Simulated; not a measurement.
# BP: a single-point run

Wanted: a converged single-point run for BP, and a check of what comes out. The structure is shown as the input types it.

Program: an electronic-structure code. Level of theory: density functional or hybrid calculation with the settings of its input, plane waves (as first typed). These are calculated values, not measurements.

2 further runs of the same task are left out: 1 for a known fault of the program, 1 that didn't finish.

## 1. The system as given

The structure is cubic, space group F-43m (No. 216). The conventional cell has a = 4.537 Å, b = 4.537 Å, c = 4.537 Å, α = 90.00°, β = 90.00°, γ = 90.00°. B (site symmetry -43m) is surrounded by 4 P at 1.96 Å. P (site symmetry -43m) has 4 B at 1.96 Å as nearest neighbours.

Structure file:

```
CELL_PARAMETERS angstrom
0.00000 2.26832 2.26832
2.26832 0.00000 2.26832
2.26832 2.26832 0.00000
ATOMIC_POSITIONS crystal
B 0.00000 0.00000 0.00000
P 0.25000 0.25000 0.25000
```

## 2. Running it

input.yaml reads:

```yaml
crystal:
  lattice:
    - [0.0, 2.2683156724, 2.2683156724]
    - [2.2683156724, 0.0, 2.2683156724]
    - [2.2683156724, 2.2683156724, 0.0]
  atoms:
    - { symbol: B, position: [0.0, 0.0, 0.0] }
    - { symbol: P, position: [0.25, 0.25, 0.25] }
kpoints:
  mp_grid: { grid: [6, 6, 6] }
hamiltonian:
  xc: pbesol
scf:
  occupations: { method: fixed }
  n_extra_bands: 4
  mixing: { beta: 0.005 }
  max_iter: 52
output:
  forces: true
  stress: true
  eigenvalues: true
```

Launch:

```sh
$ dft run input.yaml --threads 4 --pin off --max-ram 3686MiB --backend cpu --events-out ev --progress --plain --runs-dir out
```

**Question.** How will this run end, and is anything wrong with its input?

The program finished normally. Convergence says nothing about whether the input makes sense.

In the input, scf.mixing.beta is 0.005. The risk: mixing too weak. Here it converged all the same; such a setting changes the road, not the converged state.

The test: delete scf.mixing.beta (the default then holds).

Cost: of two timed runs behind this (inputs of 2 atoms), the shorter took 0.3 s of wall time and the longer 0.58 s, on 4 threads of Arm Neoverse V1. Among them: PBEsol single point, 0.3 s. The hosts were shared with other jobs. The program was a development build.
